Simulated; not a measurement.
**CeSb in the NiAs-type structure**

Method: PBE, scalar-relativistic; collinear spin; PAW, 420 eV, Γ-centred 8×8×6 mesh, 0.05 eV Gaussian smearing. The datasets are the program's generated set soft_2.

```cif
data_structure
_symmetry_space_group_name_H-M 'P 1'
_symmetry_Int_Tables_number 1
_cell_length_a 4.4942
_cell_length_b 4.4942
_cell_length_c 7.8059
_cell_angle_alpha 90.000
_cell_angle_beta 90.000
_cell_angle_gamma 120.000
_cell_volume 136.54
loop_
_atom_site_label
_atom_site_type_symbol
_atom_site_fract_x
_atom_site_fract_y
_atom_site_fract_z
_atom_site_occupancy
Ce1 Ce 0.00000 0.00000 0.00000 1
Ce2 Ce 0.00000 0.00000 0.50000 1
Sb1 Sb 0.33333 0.66667 0.25000 1
Sb2 Sb 0.66667 0.33333 0.75000 1
```

This is a trial structure: such lanthanide and actinide compounds mostly take the rock-salt structure.

Magnetic state: ferromagnetic, site spin moments Ce 0.91 μB.

Path: Γ–M–K–Γ–A–L–H–A | L–M | H–K, with Γ = (0.000, 0.000, 0.000), M = (0.500, 0.000, 0.000), K = (0.333, 0.333, 0.000), A = (0.000, 0.000, 0.500), L = (0.500, 0.000, 0.500), H = (0.333, 0.333, 0.500) in reciprocal vectors of the calculation's cell.

Is it a metal or an insulator, and if it has a gap, where are the band edges on this path?

A metal: bands cross the Fermi level.

Bands as a text map, energy in eV from the Fermi level (dashes), each leg drawn with the same width, + spin up, o spin down, # both:
```
  3.71 |o+#   o+++++oo oo  + oo+o #   ++   ooo   ##oo###  ooo## +++#o      
  3.43 |##oooo#ooo  ++o+#  o###o##       oo###oo#+ +++o   ######ooo +oooooo
  3.14 |++++#+++##oo  + +o#+++++++o    oo #++++#o     +   ++++##+++ o+##+++
  2.86 |   # oo#####o  oo#o        o  o++#    ++ ooo   o        ###o#+ +o  
  2.57 |  o o#+    +#oo####o     o+ oo+ o+      ++++o  +oo         + o  +#o
  2.29 | o#o#        ### oo#o  o#+o#   o+           +o  +           ++oooo#
  2.00 |o###oo     oo#o+#+++#oo+ o#####+             +ooo#            ##+#o
  1.71 |#+o+++o ooo##++o   #+##oooo+++oo       ooooo  ##++         oo#+++++
  1.43 |###ooo#######oo#oooo#####++   + ooooooo#####oo++  oooo#######oooooo
  1.14 |#ooooo####+     +oooo###ooooooo##ooo#++     ++ooooo###oo###        
  0.86 |o#########ooooooo####oo##oooooooo###oooooooooooooo#########oooooooo
  0.57 |###################################################################
  0.29 |+++++++++##++++++##+++++###++++++++++++++++++++++++++##++++++++++++
  0.00 |#########++++++++++#####+++++++++++++++++++++++++++++++####++++++++
 -0.29 |##++++  ++        ++####++                           ++++          
 -0.57 |###ooo##    o###   o###+#o                             oo##     o##
 -0.86 | +#+++++#  #+   # o#+ +#o+#o                 o#o     ##++++    #+  
 -1.14 |  ##  o####      #+#    +o #######ooooo     #+ ###o## oo###  o#    
 -1.43 |    ##+ # ###    o#     o##      ####++##  #  #+  ####++    o+     
 -1.71 |########   # ###########+ +         +##  ##  #     +###############
 -2.00 |        ## ##   ###        #           ##++##              +#      
 -2.29 |    o####### # #+#          ##o                o##    o####  #o    
 -2.57 |    #       ###  #         #  +#o    o#########+   o##+    ########
 -2.86 |   # #      o#+o# #       #     +####+            ##o           +++
 -3.14 |  o   o   o#+  +   #    o#                          +#o            
 -3.43 |##+   +###+         ####+                             +####        
 -3.71 |                                                                   
 -4.00 |                                                                   
        Γ      M      K      Γ      A      L      H      AL       MH      K
```

Formal charges Ce³⁺, Sb³⁻ leave Ce³⁺ with an open 4f¹ shell. Nothing in this functional splits the part-filled shell enough, so f states lie at the Fermi level. Apart from the f shell, rare-earth antimonides and bismuthides of this kind are mostly semimetals, since the Ce 5d band overlaps the anion's p band.

Without a U or exact exchange the f states pile up at the Fermi level, so the metal found here may be the functional's error. No spin–orbit coupling, a notable omission for heavy elements. Site moments are of spin, integrated over atomic spheres. The moments were started parallel, and the real magnetic order may be another.

A lower state of the open shells can't be excluded, and forces and pressures are less sure for it.

Time and hardware: the run behind this (4 atoms in its input, 3 SCF iterations) took 79 s of wall time on 2 threads of Arm Neoverse V2, with a peak memory of 1.2 GiB. Command: `dft run input.yaml --threads 2 --pin off --max-ram 2662MiB --backend cpu --events-out ev --progress --plain --runs-dir out`. The host was shared, and the program was a development build.
